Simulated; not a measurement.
An input (plane waves, PAW) for GdSi2 in the MoSi2-type structure that has something wrong with it:

```yaml
crystal:
  lattice:
    - [-1.6989454926, 1.6989454926, 5.0703409766]
    - [1.6989454926, -1.6989454926, 5.0703409766]
    - [1.6989454926, 1.6989454926, -5.0703409766]
  atoms:
    - { symbol: Gd, position: [0.0, 0.0, 0.0], spin: 7.0 }
    - { symbol: Si, position: [0.2949290808, 0.2949290808, 0.0] }
    - { symbol: Si, position: [0.7050709192, 0.7050709192, 0.0] }
basis:
  ecutwfc: 420
  ecutrho_ratio: 0
kpoints:
  mp_grid: { grid: [12, 12, 12] }
hamiltonian:
  xc: pbe
  hubbard: { sites: [{ species: Gd, l: f, u_eff: 6.0 }] }
scf:
  occupations: { method: gaussian, width: 0.05 }
  max_iter: 75
output:
  forces: true
  stress: true
magnetization:
  spin_polarized: true
```

Launched as:
```sh
dft run input.yaml --threads 2 --pin off --max-ram 2662MiB --backend cpu --events-out ev --progress --plain --runs-dir out
```

Q: What is wrong with it?

A: A density cutoff under the waves'. Against the sound input: basis.ecutrho_ratio: 4 → 0 (the cap on iterations is only a precaution).

What the program printed:

```
Error: invalid value for `basis.ecutrho_ratio`: must be in [1, 1024]; got 0
```

The input was refused before any iteration. Run time: 0.12 s on 2 threads of Arm Neoverse V1, on a shared host, peak memory 0.082 GiB. The run before the change (PBE+U (U_eff = 6 eV on Gd 4f), 420 eV, 12×12×12 mesh) gave:

```tsv
run	P (GPa)	gap on the mesh (eV)	cell moment (μB)	largest force component (eV/Å)
sound	0.0	metal	7.65	0.002
```

The two runs also differ in their start: the sound one had the moments 8.01, 0.00, 0.00 μB typed, and went on from the state of an earlier run.

The cell came from substitution into a structure type; no database entry of this phase was matched, which doesn't show that none exists.

Of that run: The run wasn't fully tested for a lower electronic state. The moments were started parallel, and the real magnetic order may be another.
